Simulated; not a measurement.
An input:

```yaml
crystal:
  lattice:
    - [0.0, 2.9548570515, 2.9548570515]
    - [2.9548570515, 0.0, 2.9548570515]
    - [2.9548570515, 2.9548570515, 0.0]
  atoms:
    - { symbol: Li, position: [0.125, 0.125, 0.125] }
    - { symbol: Li, position: [0.875, 0.875, 0.875] }
hamiltonian:
  xc: pbe
  pseudopotentials:
    kind: paw_fr
    paw:
      Li: "pseudopotentials/Li.paw"
basis:
  ecutwfc: 420
  fft_grid_basis: typed
kpoints:
  mp_grid: { grid: [9, 9, 9], shift: [0, 0, 0] }
magnetization:
  noncollinear: true
  spin_orbit: true
scf:
  occupations: { method: fermi_dirac, width: 0.1 }
output:
  write_density: true
  write_potential: true
  elf: true
  volumetric_format: npy
```

and its output:

```
Engine: dft, x86_64-unknown-linux-gnu
Pseudopotentials: kind: paw_fr
Pseudopotential: Li, paw_fr, valence charge 3, recommended cutoff 420 eV (normal) 
Functional definition: PBE
  parameter kappa = 0.804
  parameter beta = 0.06672455060314922
  exchange = pbe_x(kappa = kappa, mu = beta*pi^2/3)
  correlation = pbe_c(beta = beta)
non-collinear run that drives no moment, with spin-orbit: no starting moment large enough to seed its density (crystal.atoms[].spin), no starting occupations that ask for one, no magnetisation constraint and no magnetic field, so the semilocal B_xc is pinned to zero
Crystal: 2 atoms, lattice volume = 51.599 Å³
Basis set: ecut = 420 eV, 965 PW (Γ)
Bands: 14, of which v1, the nominal top of the filled ones, is band 6 counted from 1 (5 counted from 0)
Symmetry: 48 space group operations + 48 with time reversal
Magnetic group: BNS 227.129 (UNI 1631), of the structure as read, at distance tolerance 3.7e-5 Å
k-points: 35 of 729
Projection manifold: j_resolved (fully-relativistic pseudo-atomic orbitals)
Non-local potential: Li, projectors of the file, l = 0: 3, l = 1: 4, l = 2: 2
PAW form: soft (Blöchl's): semilocal exchange-correlation on the pseudo side does not see the compensation charge
PAW one-centre angular grid: Li, 110 points (default); XC on 64 Gauss nodes
Initial density: superposition of atomic densities (chi_scale 0.1, normalization cell)
Initial wavefunctions: pseudopotential atomic-orbital guess
Functional: x = pbe(κ = 0.804, μ = 0.2195149727645171), c = pbe(β = 0.06672455060314922)
SCF iter   1: F=—  HF=-408.371018 eV  |F-HF|=—  |Δ(HF+E_count)|=         —  Δρ=3.66e-3  dr2=1.45e-2  dr2_m=0.00e0 (ungated)  ethr=3.10e-3  |M|=0.00e0 ∫|m|=0.00e0 μB  |m|>n=0.0e0 m-floor=0.0e0 τ_xc=0.0e0  β_m=0.30  ⟨swp⟩=4.4  Hψ=1187  notcnv=0
SCF iter   2: F=—  HF=-408.364677 eV  |F-HF|=—  |Δ(HF+E_count)|=   6.34e-3  Δρ=2.98e-3  dr2=1.02e-2  dr2_m=0.00e0 (ungated)  ethr=2.42e-4  |M|=0.00e0 ∫|m|=0.00e0 μB  |m|>n=0.0e0 m-floor=0.0e0 τ_xc=0.0e0  β_m=0.45  ⟨swp⟩=1.0  Hψ=385  notcnv=0  defer=2
SCF iter   3: F=—  HF=-408.357943 eV  |F-HF|=—  |Δ(HF+E_count)|=   6.73e-3  Δρ=8.93e-4  dr2=1.05e-3  dr2_m=0.00e0 (ungated)  ethr=1.70e-4  |M|=0.00e0 ∫|m|=0.00e0 μB  |m|>n=0.0e0 m-floor=0.0e0 τ_xc=0.0e0  β_m=0.78  ⟨swp⟩=1.0  Hψ=227  notcnv=0  defer=2
SCF iter   4: F=—  HF=-408.357626 eV  |F-HF|=—  |Δ(HF+E_count)|=   3.18e-4  Δρ=2.39e-5  dr2=1.06e-7  dr2_m=0.00e0 (ungated)  ethr=1.75e-5  |M|=0.00e0 ∫|m|=0.00e0 μB  |m|>n=0.0e0 m-floor=0.0e0 τ_xc=0.0e0  β_m=0.74  ⟨swp⟩=1.1  Hψ=232  notcnv=0  defer=2
SCF iter   5: F=—  HF=-408.357628 eV  |F-HF|=—  |Δ(HF+E_count)|=   2.04e-6  Δρ=5.40e-6  dr2=1.98e-8  dr2_m=0.00e0 (ungated)  ethr=1.67e-9  |M|=0.00e0 ∫|m|=0.00e0 μB  |m|>n=0.0e0 m-floor=0.0e0 τ_xc=0.0e0  β_m=0.81  ⟨swp⟩=5.1  Hψ=975  notcnv=0
SCF iter   6: F=-408.357628 eV  HF=-408.357628 eV  |F-HF|=1.82e-10  |Δ(HF+E_count)|=   5.83e-8  Δρ=7.39e-7  dr2=1.84e-10  dr2_m=0.00e0 (ungated)  ethr=3.30e-10  |M|=0.00e0 ∫|m|=0.00e0 μB  |m|>n=0.0e0 m-floor=0.0e0 τ_xc=0.0e0  ⟨swp⟩=1.0  Hψ=684  notcnv=0
SCF 1 converged in 6 iterations: F = -408.357628 eV  dr2 = 1.84e-10
SCF converged after 6 iterations
Magnetization: |M| = 0.0000 μB,  M = (+0.0000, +0.0000, +0.0000) μB
Absolute magnetization: 0.0000 μB (∫|m|)
  site 0: m = (+0.0000, +0.0000, +0.0000) μB, |m| = 0.0000 μB  (R = 1.06 Å)
  site 1: m = (+0.0000, +0.0000, +0.0000) μB, |m| = 0.0000 μB  (R = 1.06 Å)
Free energy (F): -408.357628 eV
Harris-Foulkes:  -408.357628 eV  (|F-HF|=1.82e-10)
Internal energy: -408.332090 eV  (E = F + TS)
E sigma→0 (E₀):  -408.344859 eV
Entropy (-TS):   -0.025537 eV (-12.769 meV/atom)
Fermi energy:    0.470544 eV
--- Per-component energies (eV) ---
  E_band       = -190.820526
  E_kinetic    = 41.502474
  E_local      = -291.969136  (includes V_loc(G=0)·N_el)
  E_nonlocal   = -66.507822
  E_hartree    = 88.197020
  E_xc         = -19.420576
  E_vxc        = -24.980816  (∫ρ·V_xc dr)
  E_paw        = -42.004522  (= ΣΔE_a)
  E_vpaw       = -25.259449  (= ΣTr[D̂ρ^β])
  E_aug_tail   = 0.000018  (compensation charges beyond the density's cutoff)
  E_ewald      = -118.129545
  E_smearing   = -0.025537  (= −TS)
  E_closure    = 0.000000  (closes the sum)
  Σ components = -408.357628   (vs F -408.357628, Δ=0.00e0)
--- Band table (eV; the first three rows and the last of 35) ---
  k-point 0: bands = ["-47.2798", "-47.2798", "-47.2049", "-47.2049", "-2.8708", "-2.8708", "6.0201", "6.0201", "6.0207", "6.0207", "6.0207", "6.0207", "7.1346", "7.1346"]
  k-point 1: bands = ["-47.2781", "-47.2781", "-47.2066", "-47.2066", "-2.7465", "-2.7465", "4.8214", "4.8214", "5.6409", "5.6409", "5.6413", "5.6413", "7.6175", "7.6175"]
  k-point 2: bands = ["-47.2733", "-47.2733", "-47.2112", "-47.2112", "-2.3753", "-2.3753", "3.1996", "3.1996", "5.1536", "5.1536", "5.1540", "5.1540", "8.0524", "8.0524"]
  k-point 34: bands = ["-47.2471", "-47.2471", "-47.2371", "-47.2371", "0.4003", "0.4003", "1.4810", "1.4810", "1.6289", "1.6289", "2.0002", "2.0002", "7.8240", "7.8240"]
```

Launched by

```sh
dft run input.yaml --threads 1 --pin off --max-ram 3584MiB --backend cpu --events-out ev --progress --plain --runs-dir out
```

On 1 thread of Intel(R) Xeon(R) Platinum 8259CL CPU @ 2.50GHz (Skylake/Cascade Lake) (shared host) this took about 7.2 s of wall time and 7.2 s of CPU time.
